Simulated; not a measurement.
Theory: DFT PBE, scalar-relativistic, plane waves, PAW, and for the lanthanide a 4f-in-core norm-conserving potential. Settings: cutoff 660 eV, Γ-centred meshes spaced at most about 0.3 Å⁻¹, and about 0.25 Å⁻¹ or finer for metals (2π included), Gaussian smearing. No spin polarisation in the final relaxations.

Temperature and zero-point effects are left out. All come from trial cells, and lower structures may exist.

Question: Order these relaxed structures of NdC₂ by energy, lowest first, with the energy over the lowest of them.
1.

```
CELL_PARAMETERS angstrom
-1.95845 2.40036 2.63989
1.95845 -2.40036 2.63989
1.95845 2.40036 -2.63989
ATOMIC_POSITIONS crystal
Nd 0.00000 0.00000 0.00000
C 0.63502 0.50000 0.13502
C 0.36498 0.50000 0.86498
```

2.

```
CELL_PARAMETERS angstrom
2.30736 -2.80970 0.00000
2.30736 2.80970 0.00000
0.00000 0.00000 3.33550
ATOMIC_POSITIONS crystal
Nd 0.50000 0.50000 0.00000
C 0.11497 0.88503 0.50000
C 0.88503 0.11497 0.50000
```

3.

```
CELL_PARAMETERS angstrom
-1.92045 1.92045 3.22924
1.92045 -1.92045 3.22924
1.92045 1.92045 -3.22924
ATOMIC_POSITIONS crystal
Nd 0.00000 0.00000 0.00000
C 0.60032 0.60032 0.00000
C 0.39968 0.39968 0.00000
```

Answer: 3 (0 meV/atom), 1 (72 meV/atom), 2 (264 meV/atom). Forms: 3 CaC2 type, I4/mmm; 1 Immm; 2 Cmmm. Counting C atoms around Nd (those within 1.25 times the shortest such distance or 1.15 times the sum of covalent radii, 1.27 where that leaves under three): cell 3 has Nd 10; cell 1 has Nd 8; cell 2 has Nd 12. Cell 3 holds C–C pairs (shortest 1.30 Å); cell 1 holds C–C pairs (shortest 1.30 Å); cell 2 holds C–C pairs (shortest 1.29 Å).

In I4/mmm, Immm, Cmmm an odd number of valence electrons (the lanthanide is held trivalent, its 4f shell in the core) allows no gap without spin; another valence of the lanthanide, a larger cell or a magnetic state could open one. Cells relaxed within their symmetry can be saddle points. The part of the Crystallography Open Database at hand lists NdC2 in space group No. 139; sharing a group (I4/mmm) doesn't make a cell the listed structure. Some types were kept out of the candidates beforehand, so the set may lack a known form.

The lanthanide is trivalent by construction, without f bands, f moments or other valences.

Run times: 3 of the runs behind this (PBE cell relaxation; inputs of 3 atoms) needed 1.9 to 3.5 min of wall time each, on one thread of Arm Neoverse V2. Launch command: `dft run input.yaml --threads 1 --pin off --max-ram 2560MiB --backend cpu --events-out ev --progress --plain --runs-dir out`. The hosts were shared, so the times are rough. The program was a development build.
